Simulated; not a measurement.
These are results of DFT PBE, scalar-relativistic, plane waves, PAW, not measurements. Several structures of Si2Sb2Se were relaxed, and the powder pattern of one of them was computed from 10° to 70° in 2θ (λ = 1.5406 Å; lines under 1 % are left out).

Cu Kα1 powder pattern (kinematic, no thermal factors).
| 2θ (°) | relative intensity |
| --- | --- |
| 19.94 | 23 |
| 20.22 | 5 |
| 24.95 | 10 |
| 32.14 | 100 |
| 35.06 | 12 |
| 35.58 | 54 |
| 40.51 | 9 |
| 41.12 | 14 |
| 41.27 | 2 |
| 48.17 | 15 |
| 50.82 | 8 |
| 51.20 | 19 |
| 54.63 | 3 |
| 55.00 | 15 |
| 55.48 | 6 |
| 57.77 | 2 |
| 61.75 | 30 |
| 63.57 | 2 |
| 66.91 | 3 |
| 67.24 | 8 |
| 68.45 | 12 |

Problem. Which structure gives it?
A.

```
Si Sb Se
1.0
    -2.52124    2.52124    4.45013
     2.52124   -2.52124    4.45013
     2.52124    2.52124   -4.45013
Si Sb Se
2 2 1
Direct
  0.36736 0.36736 0.00000
  0.63263 0.63263 0.00000
  0.75000 0.25000 0.50000
  0.25000 0.75000 0.50000
  0.00000 0.00000 0.00000
```

B.

```
Si Sb Se
1.0
     3.76926    0.00000    0.00000
    -1.88463    3.26427    0.00000
     0.00000    0.00000    9.23447
Si Sb Se
2 2 1
Direct
  0.66667 0.33333 0.56559
  0.33333 0.66667 0.43441
  0.66667 0.33333 0.22023
  0.33333 0.66667 0.77977
  0.00000 0.00000 0.00000
```

C.

```
Si Sb Se
1.0
     5.14986    0.00000    0.00000
    -2.57493    4.45991    0.00000
     0.00000    0.00000    5.56366
Si Sb Se
2 2 1
Direct
  0.33333 0.66667 0.50000
  0.66667 0.33333 0.50000
  0.33333 0.66667 0.00000
  0.66667 0.33333 0.00000
  0.00000 0.00000 0.00000
```

Solution. A. Its strongest line, at 2θ = 32.14°, has d = λ/(2 sin θ) = 2.783 Å and is the (1 1 2) reflection of the conventional I4/mmm cell with a = 5.042 Å, c = 8.900 Å. The others have their strongest lines at 29.0° (B); 15.9° (C).

The cells needn't be stable.
